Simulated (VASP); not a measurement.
Here is a VASP 6.6.1 calculation.

Contents of INCAR:

```
SYSTEM = SrNbO3
PREC = Accurate
ENCUT = 520
EDIFF = 1E-6
ISMEAR = 0
SIGMA = 0.03
LREAL = .FALSE.
LASPH = .TRUE.
NELM = 80
ALGO = Fast
ISIF = 2
LWAVE = .FALSE.
LCHARG = .FALSE.
MAGMOM = 0 0 0 0 0 0 0 0 0 0 0 0 0 0 0
LORBIT = 11
LSORBIT = .TRUE.
GGA_COMPAT = .FALSE.
LMAXMIX = 4
GGA = PS
NBANDS = 58
```

File KPOINTS:

```
regular mesh
0
G
  6 6 6
  0 0 0
```

Contents of POSCAR:

```
SrNbO3                                  
1.0
    4.0173047213      0.0000000000      0.0000000000
    0.0000000000      4.0173047213      0.0000000000
    0.0000000000      0.0000000000      4.0173047213
  Sr              Nb              O             
     1     1     3
Direct
     0.5000000000000000    0.5000000000000000    0.5000000000000000
     0.0000000000000000    0.0000000000000000    0.0000000000000000
     0.5000000000000000    0.0000000000000000    0.0000000000000000
     0.0000000000000000    0.5000000000000000    0.0000000000000000
     0.0000000000000000    0.0000000000000000    0.5000000000000000
```

KPOINTS_OPT

```
explicit points
124
Reciprocal
 0.0000000000  0.0000000000  0.0000000000 1
 0.0000000000  0.0263157895  0.0000000000 1
 0.0000000000  0.0526315789  0.0000000000 1
 0.0000000000  0.0789473684  0.0000000000 1
 0.0000000000  0.1052631579  0.0000000000 1
 0.0000000000  0.1315789474  0.0000000000 1
 0.0000000000  0.1578947368  0.0000000000 1
 0.0000000000  0.1842105263  0.0000000000 1
 0.0000000000  0.2105263158  0.0000000000 1
 0.0000000000  0.2368421053  0.0000000000 1
 0.0000000000  0.2631578947  0.0000000000 1
 0.0000000000  0.2894736842  0.0000000000 1
 0.0000000000  0.3157894737  0.0000000000 1
 0.0000000000  0.3421052632  0.0000000000 1
 0.0000000000  0.3684210526  0.0000000000 1
 0.0000000000  0.3947368421  0.0000000000 1
 0.0000000000  0.4210526316  0.0000000000 1
 0.0000000000  0.4473684211  0.0000000000 1
 0.0000000000  0.4736842105  0.0000000000 1
 0.0000000000  0.5000000000  0.0000000000 1
 0.0000000000  0.5000000000  0.0000000000 1
 0.0263157895  0.5000000000  0.0000000000 1
 0.0526315789  0.5000000000  0.0000000000 1
 0.0789473684  0.5000000000  0.0000000000 1
 0.1052631579  0.5000000000  0.0000000000 1
 0.1315789474  0.5000000000  0.0000000000 1
 0.1578947368  0.5000000000  0.0000000000 1
 0.1842105263  0.5000000000  0.0000000000 1
 0.2105263158  0.5000000000  0.0000000000 1
 0.2368421053  0.5000000000  0.0000000000 1
 0.2631578947  0.5000000000  0.0000000000 1
 0.2894736842  0.5000000000  0.0000000000 1
 0.3157894737  0.5000000000  0.0000000000 1
 0.3421052632  0.5000000000  0.0000000000 1
 0.3684210526  0.5000000000  0.0000000000 1
 0.3947368421  0.5000000000  0.0000000000 1
 0.4210526316  0.5000000000  0.0000000000 1
 0.4473684211  0.5000000000  0.0000000000 1
 0.4736842105  0.5000000000  0.0000000000 1
 0.5000000000  0.5000000000  0.0000000000 1
 0.5000000000  0.5000000000  0.0000000000 1
 0.4736842105  0.4736842105  0.0000000000 1
 0.4473684211  0.4473684211  0.0000000000 1
 0.4210526316  0.4210526316  0.0000000000 1
 0.3947368421  0.3947368421  0.0000000000 1
 0.3684210526  0.3684210526  0.0000000000 1
 0.3421052632  0.3421052632  0.0000000000 1
 0.3157894737  0.3157894737  0.0000000000 1
 0.2894736842  0.2894736842  0.0000000000 1
 0.2631578947  0.2631578947  0.0000000000 1
 0.2368421053  0.2368421053  0.0000000000 1
 0.2105263158  0.2105263158  0.0000000000 1
 0.1842105263  0.1842105263  0.0000000000 1
 0.1578947368  0.1578947368  0.0000000000 1
 0.1315789474  0.1315789474  0.0000000000 1
 0.1052631579  0.1052631579  0.0000000000 1
 0.0789473684  0.0789473684  0.0000000000 1
 0.0526315789  0.0526315789  0.0000000000 1
 0.0263157895  0.0263157895  0.0000000000 1
 0.0000000000  0.0000000000  0.0000000000 1
 0.0000000000  0.0000000000  0.0000000000 1
 0.0263157895  0.0263157895  0.0263157895 1
 0.0526315789  0.0526315789  0.0526315789 1
 0.0789473684  0.0789473684  0.0789473684 1
 0.1052631579  0.1052631579  0.1052631579 1
 0.1315789474  0.1315789474  0.1315789474 1
 0.1578947368  0.1578947368  0.1578947368 1
 0.1842105263  0.1842105263  0.1842105263 1
 0.2105263158  0.2105263158  0.2105263158 1
 0.2368421053  0.2368421053  0.2368421053 1
 0.2631578947  0.2631578947  0.2631578947 1
 0.2894736842  0.2894736842  0.2894736842 1
 0.3157894737  0.3157894737  0.3157894737 1
 0.3421052632  0.3421052632  0.3421052632 1
 0.3684210526  0.3684210526  0.3684210526 1
 0.3947368421  0.3947368421  0.3947368421 1
 0.4210526316  0.4210526316  0.4210526316 1
 0.4473684211  0.4473684211  0.4473684211 1
 0.4736842105  0.4736842105  0.4736842105 1
 0.5000000000  0.5000000000  0.5000000000 1
 0.5000000000  0.5000000000  0.5000000000 1
 0.4736842105  0.5000000000  0.4736842105 1
 0.4473684211  0.5000000000  0.4473684211 1
 0.4210526316  0.5000000000  0.4210526316 1
 0.3947368421  0.5000000000  0.3947368421 1
 0.3684210526  0.5000000000  0.3684210526 1
 0.3421052632  0.5000000000  0.3421052632 1
 0.3157894737  0.5000000000  0.3157894737 1
 0.2894736842  0.5000000000  0.2894736842 1
 0.2631578947  0.5000000000  0.2631578947 1
 0.2368421053  0.5000000000  0.2368421053 1
 0.2105263158  0.5000000000  0.2105263158 1
 0.1842105263  0.5000000000  0.1842105263 1
 0.1578947368  0.5000000000  0.1578947368 1
 0.1315789474  0.5000000000  0.1315789474 1
 0.1052631579  0.5000000000  0.1052631579 1
 0.0789473684  0.5000000000  0.0789473684 1
 0.0526315789  0.5000000000  0.0526315789 1
 0.0263157895  0.5000000000  0.0263157895 1
 0.0000000000  0.5000000000  0.0000000000 1
 0.5000000000  0.5000000000  0.0000000000 1
 0.5000000000  0.5000000000  0.0263157895 1
 0.5000000000  0.5000000000  0.0526315789 1
 0.5000000000  0.5000000000  0.0789473684 1
 0.5000000000  0.5000000000  0.1052631579 1
 0.5000000000  0.5000000000  0.1315789474 1
 0.5000000000  0.5000000000  0.1578947368 1
 0.5000000000  0.5000000000  0.1842105263 1
 0.5000000000  0.5000000000  0.2105263158 1
 0.5000000000  0.5000000000  0.2368421053 1
 0.5000000000  0.5000000000  0.2631578947 1
 0.5000000000  0.5000000000  0.2894736842 1
 0.5000000000  0.5000000000  0.3157894737 1
 0.5000000000  0.5000000000  0.3421052632 1
 0.5000000000  0.5000000000  0.3684210526 1
 0.5000000000  0.5000000000  0.3947368421 1
 0.5000000000  0.5000000000  0.4210526316 1
 0.5000000000  0.5000000000  0.4473684211 1
 0.5000000000  0.5000000000  0.4736842105 1
 0.5000000000  0.5000000000  0.5000000000 1
 0.0000000000  0.0000000000  0.0000000000 1
 0.5000000000  0.5000000000  0.0000000000 1
 0.5000000000  0.5000000000  0.5000000000 1
 0.0000000000  0.5000000000  0.0000000000 1
```

Potentials or basis: VASP PAW PBE potentials, release 64 (Sr_sv, Nb_sv, O).

Run with:

```console
$ cat potpaw_PBE.64/Sr_sv/POTCAR potpaw_PBE.64/Nb_sv/POTCAR potpaw_PBE.64/O/POTCAR > POTCAR
$ mpirun -np 1 vasp_ncl > vasp.out
```

Q: Predict the pressure.

A: 0.1 GPa.

Caveat: the PAW data sets were made with another functional, which shifts forces and pressure a little.

Run time: the PBEsol band structure with spin-orbit coupling behind this (5 atoms in its input) took 12 min on one MPI rank of Intel Xeon 6975P-C (Granite Rapids). The host was shared with other jobs, which can slow a run.
